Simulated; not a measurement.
The calculation used DFT PBE, scalar-relativistic, plane waves, PAW. Settings: cutoff 420 eV, Γ-centred meshes spaced at most about 0.3 Å⁻¹, and about 0.25 Å⁻¹ or finer for metals (2π included), Gaussian smearing. No spin polarisation.

These are static total energies at zero pressure.

Two forms of Mg₂TiN₂ were relaxed alike.

A.

```
CELL_PARAMETERS angstrom
4.01362 0.00000 0.00000
0.00000 4.01362 0.00000
0.00000 0.00000 5.55196
ATOMIC_POSITIONS crystal
Mg 0.00000 0.00000 0.47103
Mg 0.50000 0.50000 0.86718
Ti 0.50000 0.50000 0.39119
N 0.50000 0.00000 0.46951
N 0.00000 0.50000 0.46951
```

B.

```
CELL_PARAMETERS angstrom
3.90831 0.00000 0.00000
-1.95415 3.38469 0.00000
0.00000 0.00000 5.35471
ATOMIC_POSITIONS crystal
Mg 0.33333 0.66667 0.78118
Mg 0.66667 0.33333 0.21882
Ti 0.00000 0.00000 0.50000
N 0.00000 0.00000 0.86745
N 0.00000 0.00000 0.13255
```

Task: Which would you expect to be lower, and how large is the difference?

Result: A is lower, by 0.41 eV/atom. A has space group P4mm (No. 99), 17.9 Å³/atom and a gap of 0.18 eV on its mesh; B has space group P-3m1 (No. 164), 14.2 Å³/atom and no gap. Counting N atoms around Mg and Ti (those within 1.25 times the shortest such distance or 1.15 times the sum of covalent radii; the shortest distance is added where it is long for a bond; a slash parts the counts of unlike sites), A has Mg 4/4 from 3.0 Å, Ti 4 and B has Mg 3, Ti 2. B holds N–N pairs (shortest 1.42 Å); in A the shortest N–N distance is 2.84 Å. The lower one is the more open, so pressure narrows the difference. Both come from invented guesses. The lowest form computed isn't among them: it has space group P-3m1 (No. 164), 12.2 Å³/atom and lies 0.61 eV/atom below the best shown.

Kohn–Sham gaps at this level usually fall short of measured ones. Cells relaxed within their symmetry can be saddle points. Some types were kept out of the candidates beforehand, so the set may lack a known form.
